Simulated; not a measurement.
Level of theory: DFT PBE, scalar-relativistic, plane waves, PAW. All cells share a 420 eV cutoff and Γ-centred k meshes spaced at most about 0.3 Å⁻¹ (about 0.25 or finer for metals, 2π included). No spin polarisation.

Temperature and zero-point effects are left out.

Compare these two cells of HfH₃Cl, each relaxed at this level.

1.

```yaml
crystal:
  lattice:
    - [3.43889, 0.00000, 0.00000]
    - [-1.71945, 2.97817, 0.00000]
    - [0.00000, 0.00000, 11.98788]
  atoms:
    - { symbol: Hf, position: [0.33333, 0.66667, 0.13993] }
    - { symbol: Hf, position: [0.66667, 0.33333, 0.86007] }
    - { symbol: H, position: [0.33333, 0.66667, 0.95992] }
    - { symbol: H, position: [0.33333, 0.66667, 0.80481] }
    - { symbol: H, position: [0.00000, 0.00000, 0.86970] }
    - { symbol: H, position: [0.66667, 0.33333, 0.04008] }
    - { symbol: H, position: [0.66667, 0.33333, 0.19519] }
    - { symbol: H, position: [0.00000, 0.00000, 0.13030] }
    - { symbol: Cl, position: [0.33333, 0.66667, 0.33542] }
    - { symbol: Cl, position: [0.66667, 0.33333, 0.66458] }
```

2.

```yaml
crystal:
  lattice:
    - [3.50309, 0.00000, 0.00000]
    - [0.00000, 3.50309, 0.00000]
    - [0.00000, 0.00000, 4.22428]
  atoms:
    - { symbol: Hf, position: [0.50000, 0.50000, 0.65932] }
    - { symbol: H, position: [0.00000, 0.50000, 0.45432] }
    - { symbol: H, position: [0.50000, 0.00000, 0.45432] }
    - { symbol: H, position: [0.50000, 0.50000, 0.17943] }
    - { symbol: Cl, position: [0.00000, 0.00000, 0.94281] }
```

**Question.** Which is lower in energy, and by how much?

**Answer.** Cell 1 is lower, by 57 meV/atom. Cell 1 has space group P-3m1 (No. 164), 12.3 Å³/atom and no gap on its mesh; cell 2 has space group P4mm (No. 99), 10.4 Å³/atom and a gap of 1.18 eV. Counting Cl or H atoms around Hf (for each partner element, those within 1.25 times its shortest distance or 1.15 times the sum of covalent radii, where it is the nearest in units of that sum or under 1.3; a plus sign parts groups by distance over the sum of covalent radii), cell 1 has Hf 1+10 and cell 2 has Hf 10. Both come from invented guesses.

Weakly bound directions are ill-defined at this level, which has no dispersion term (P-3m1), and this can change margins and order among such cells. These runs have no spin–orbit coupling, which can matter for Hf. Kohn–Sham gaps at this level usually fall short of measured ones. With hydrogen, zero-point motion can shift such differences by 10 meV/atom or more. Cells relaxed within their symmetry can be saddle points.
